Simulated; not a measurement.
**Ge3N4: the cell at several levels of theory**

How does the equilibrium cell of Ge3N4 built on the beta-nitride host prototype depend on the functional? It is relaxed with PBE, r2SCAN and PBEsol. This is a trial cell built on a prototype, not taken from a measured structure, and it needn't be the compound's ground state.

Program: an electronic-structure code. PAW datasets, plane waves, zero pressure. Simulation only: spin-unpolarised, and no claim that this is the phase found in nature.

### 1 The system as given

This is the cell as the run starts from it, not yet at rest; its lengths are not the crystal's.

It is hexagonal, P6_3/m (No. 176); conventional cell a = 7.791 Å, c = 2.977 Å, 11.18 Å³ an atom. Ge has 4 N at 1.77–1.78 Å; N has 3 Ge at 1.77 Å; N has 3 Ge at 1.78 Å.

Coordinates:

Space group P6_3/m (No. 176). a = 7.791 Å, b = 7.791 Å, c = 2.977 Å, α = 90.00°, β = 90.00°, γ = 120.00°
```
atom  site  symmetry       x       y       z
  Ge    6h       m..  0.2311  0.8249  0.7500
   N    2d      -6..  0.3333  0.6667  0.7500
   N    6h       m..  0.9692  0.6699  0.7500
```

### 2 Relaxation with PBE

File input.yaml:

```yaml
crystal:
  lattice:
    - [7.79120144, 0.0, 0.0]
    - [-3.89560072, 6.74737837, 0.0]
    - [0.0, 0.0, 2.97650851]
  atoms:
    - { symbol: Ge, position: [0.23108243, 0.82494615, 0.75] }
    - { symbol: Ge, position: [0.40613628, 0.23108243, 0.25] }
    - { symbol: Ge, position: [0.82494615, 0.59386372, 0.25] }
    - { symbol: Ge, position: [0.17505385, 0.40613628, 0.75] }
    - { symbol: Ge, position: [0.59386372, 0.76891757, 0.75] }
    - { symbol: Ge, position: [0.76891757, 0.17505385, 0.25] }
    - { symbol: "N", position: [0.33333333, 0.66666667, 0.75] }
    - { symbol: "N", position: [0.66666667, 0.33333333, 0.25] }
    - { symbol: "N", position: [0.96919449, 0.6698534, 0.75] }
    - { symbol: "N", position: [0.29934109, 0.96919449, 0.25] }
    - { symbol: "N", position: [0.6698534, 0.70065891, 0.25] }
    - { symbol: "N", position: [0.3301466, 0.29934109, 0.75] }
    - { symbol: "N", position: [0.03080551, 0.3301466, 0.25] }
    - { symbol: "N", position: [0.70065891, 0.03080551, 0.75] }
kpoints:
  mp_grid: { grid: [6, 6, 8] }
hamiltonian:
  xc: pbe
scf:
  occupations: { method: fermi_dirac, width: 0.02 }
relax:
  f_tol: 0.005
  cell: {}
```

After this run come: Relaxation with r2SCAN; Relaxing with PBEsol.

Before running it: what results should come out? Wanted: for each run, a; c; volume; space group; SCF geometries.

The runs gave:

| level | a (Å) | c (Å) | volume (Å³/atom) | space group | SCF geometries |
| --- | --- | --- | --- | --- | --- |
| PBE | 8.129 | 3.114 | 12.728 | P6_3/m | 9 |
| r2SCAN | 8.044 | 3.080 | 12.328 | P6_3/m | 6 |
| PBEsol | 8.057 | 3.085 | 12.385 | P6_3/m | 7 |

The first relaxation changed the volume by +13.9 % from the start. r2SCAN gives the smallest cell and PBE the largest; they differ by 3.2 % in volume, a mean of 1.1 % in length. A measured a is 8.038 Å (a printed reference work, data compilation); the misses are PBE +1.1 %, r2SCAN +0.1 %, PBEsol +0.2 %. A measured c is 3.074 Å (a printed reference work, data compilation); the misses are PBE +1.3 %, r2SCAN +0.2 %, PBEsol +0.3 %. The calculation is for a static lattice, without the thermal expansion and zero-point motion that a measured cell holds.

**Sources of the measured values.**

A printed reference work, data compilation reports, for a bulk crystal of Ge3N4: lattice constant a 8.038 Å; lattice constant c 3.074 Å.

Wall times with 14 atoms in the input: r2SCAN relaxation, 9.4 s; PBEsol relaxation, 55 s; PBE relaxation, 1.7 min. They ran on one NVIDIA H100 GPU, with 2 threads of AMD EPYC 7R13 (Zen 3). The times give a sense of scale, and aren't a controlled comparison. The machines were shared with other jobs. The program was a development build.
